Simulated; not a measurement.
Two states of YbN

```yaml
crystal:
  lattice:
    - [2.38752, 2.38752, 0.00000]
    - [-2.38752, 2.38752, 0.00000]
    - [0.00000, 0.00000, 4.77504]
  atoms:
    - { symbol: Yb, position: [0.00000, 0.00000, 0.00000] }
    - { symbol: Yb, position: [0.50000, 0.50000, 0.50000] }
    - { symbol: N, position: [0.00000, 0.00000, 0.50000] }
    - { symbol: N, position: [0.50000, 0.50000, 0.00000] }
```

Level: LDA, with U_eff = 4.21 eV on Yb f (all-electron-ortho-atomic projectors); 420 eV; 5×5×4 Γ-centred mesh; fermi-dirac occupations (width 0.1 eV); the program, fixed geometry.

State A: Yb1 up, Yb2 down (collinear spin). State B: Yb1 up, Yb2 up (collinear spin).

Task: Which state is lower, and how do they differ?

Result: State B is lower by 1.3 meV an atom at zero smearing. So small a gap isn't resolved on this mesh where a state is a metal.

```csv
state,free energy (meV/atom),largest moment in a small sphere (μB),net moment (μB/cell),gap on mesh (eV),pressure (GPa),largest force (eV/Å)
A,0.9,0.80,0.00,metal,-7.0,0.00
B,0.0,0.80,1.72,metal,-7.0,0.00
```

Origin: a known structure type with other elements, at an estimated volume, so it need not be a known compound. Caveats: another magnetic order, which this cell may not hold, can open a gap; the k mesh is coarse if the cell is a metal.

Run times: of two timed runs behind this (inputs of 4 atoms), the shorter took 1.9 min of wall time and the longer 5.1 min, on one thread (processor not recorded). The program was a development build.
